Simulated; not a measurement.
Method: DFT PBE, scalar-relativistic, plane waves, PAW. All cells share a 420 eV cutoff and Γ-centred k meshes spaced at most about 0.3 Å⁻¹ (about 0.25 or finer for metals, 2π included). No spin polarisation in the final relaxations.

These are static total energies at zero pressure.

Compare these two cells of Cr2B3, each relaxed at this level.

1. Space group P6/mmm (No. 191), hexagonal, a = 3.994 Å, c = 3.613 Å. Around Cr lie 6 B at 2.14 Å and 3 Cr at 2.31 Å; B is surrounded by 4 B at 2.00 Å and 4 Cr at 2.14 Å.

2. Space group Pmc2_1 (No. 26), orthorhombic, a = 3.587 Å, b = 7.203 Å, c = 3.913 Å. Around Cr on its first site lie 2 B at 2.08 Å, 4 B at 2.24 Å and 3 Cr at 2.35–2.37 Å; around Cr on its second site lie 6 B at 2.08–2.13 Å and 3 Cr at 2.28–2.37 Å; B on its first site is surrounded by 3 B at 1.81–1.91 Å, 2 Cr at 2.08 Å and 2 Cr at 2.24 Å; B on its second site has 1 B at 1.81 Å, 2 B at 2.03 Å, 2 Cr at 2.08 Å and 2 Cr at 2.24 Å; around B on its third site lie 4 B at 1.91–1.96 Å and 4 Cr at 2.12–2.13 Å.

Task: Which is lower in energy, and by how much?

Result: Cell 2 is lower, by 16 meV/atom. Cell 1 has space group P6/mmm (No. 191), 10.0 Å³/atom and no gap on its mesh; cell 2 has space group Pmc2_1 (No. 26), 10.1 Å³/atom and no gap. Cell 1 and cell 2 both hold B–B nets. Even the lower one lies +0.24 eV/atom against the reference forms of the elements (uncorrected), so neither is stable at this level. Both come from invented guesses. The part of the Crystallography Open Database at hand lists Cr2B3 in space group No. 63, which no cell shown has.

A magnetic state wasn't ruled out in cells without spin, among them Pmc2_1. Trial moments died out on the coarse mesh in P6/mmm; another magnetic start might hold. Cells relaxed within their symmetry can be saddle points. The Pmc2_1 cell of Cr2B3 came from shaking the P6/mmm one.

Wall times, where recorded: PBE single point (5 atoms), 6.6 s; PBE cell relaxation (2 runs, 5 to 10 atoms), 37 s to 5 min each. They ran on one thread of Arm Neoverse V2. Launch command: `dft run input.yaml --threads 1 --pin off --max-ram 2560MiB --backend cpu --events-out ev --progress --plain --runs-dir out`. The times give a sense of scale, and aren't a controlled comparison. The hosts were shared, and the program was a development build.
